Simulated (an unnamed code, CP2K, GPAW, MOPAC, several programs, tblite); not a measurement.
Many methods on one cell: CdSnAs2 (ordering on zincblende)

CdSnAs2, ordered on the zincblende lattice (R3m) with 4 atoms a cell, relaxed with r2SCAN in the unnamed code, was computed with several methods. Space group R3m (No. 160), trigonal; a = 4.344 Å, c = 21.037 Å in the conventional setting, 28.66 Å³ an atom. Cd is surrounded by 4 As at 2.58–2.77 Å; Sn is surrounded by 4 As at 2.56–2.73 Å; As is surrounded by 1 Sn at 2.56 Å and 3 Cd at 2.58 Å; As is surrounded by 3 Sn at 2.73 Å and 1 Cd at 2.77 Å. (Calculated; spin-unpolarised; the phase may be known or hypothetical.)

```cif
data_structure
_symmetry_space_group_name_H-M 'R3m:H'
_symmetry_Int_Tables_number 160
_cell_length_a 4.3444
_cell_length_b 4.3444
_cell_length_c 21.0375
_cell_angle_alpha 90.000
_cell_angle_beta 90.000
_cell_angle_gamma 120.000
_cell_volume 343.86
loop_
_atom_site_label
_atom_site_type_symbol
_atom_site_symmetry_multiplicity
_atom_site_Wyckoff_symbol
_atom_site_fract_x
_atom_site_fract_y
_atom_site_fract_z
_atom_site_occupancy
Cd1 Cd 3 a 0.00000 0.00000 0.00873 1
Sn1 Sn 3 a 0.33333 0.66667 0.15941 1
As1 As 3 a 0.33333 0.66667 0.03791 1
As2 As 3 a 0.66667 0.33333 0.21062 1
```

Gaps and times are for a single point on this cell; volume and bulk modulus come from each method's own relaxation or energy curve at fixed shape, which is too stiff where a cell has free coordinates or axes. Times are rough, from shared hosts (Arm Neoverse V1), and each method has its own mesh and cell size. A double dagger marks a value from a curve with shape and coordinates held. PM7 (MOPAC): levels, charges or heat of formation failed a check of plausibility, so no values are given. PM6 (MOPAC), PM7 (MOPAC), GFN1-xTB (tblite) treat a cluster of cells at its zone centre, which samples few k points: where these miss a band edge, the gap comes out too large for that reason alone. Gaps from k meshes are read at a limited set of points (mesh, symmetry points, PBE's band edges), so each method's own least gap may be somewhat smaller. xTB and the PM methods were fitted mostly to molecules, and can miss a solid's gap by electronvolts. Minimal bases can be far off for gaps. d marks a direct gap, i an indirect one (no mark: not told apart), a dash a value that wasn't computed or didn't pass its checks.

| method | kind | gap (eV) | own volume (Å³/atom) | bulk modulus (GPa) | atoms computed | processor time |
| --- | --- | --- | --- | --- | --- | --- |
| light PBE (260 eV and a coarse mesh) | light plane-wave | overlap 0.29 | – | – | 4 | 4.2 s |
| PBE/single zeta (GPAW) | small basis | overlap 0.30 | – | – | 4 | – |
| GFN1-xTB (tblite) | tight binding | 0 | 28.39‡ | 45‡ | 108 | – |
| PBE/SZV (CP2K) | small basis | overlap 0.31 | 31.16‡ | 47‡ | 4 | – |
| PBE | semilocal | overlap 0.30 | 29.67 | 47‡ | 4 | 31 s |
| PM7 (MOPAC) | semi-empirical | – | – | – | 108 | – |
| PBE/DZVP (CP2K) | small basis | overlap 0.29 | 30.18‡ | 46‡ | 4 | – |
| r2SCAN | semilocal | overlap 0.28 | 28.66 | 54‡ | 4 | 83 s |
| PM6 (MOPAC) | semi-empirical | 3.03 | – | – | 108 | – |

Volumes against r2SCAN's: PBE +3.5 %.

Runs without a result: GFN2-xTB (tblite) (single point).

With PBE and r2SCAN the bands overlap or touch, or nearly. Semilocal functionals can close a real gap, so this doesn't show a metal; small gaps of other methods may in turn close between the points read or with spin-orbit coupling, and the solid may be a semimetal.

Spin-orbit coupling is left out, which matters wherever the heavy atoms make up the band edges.
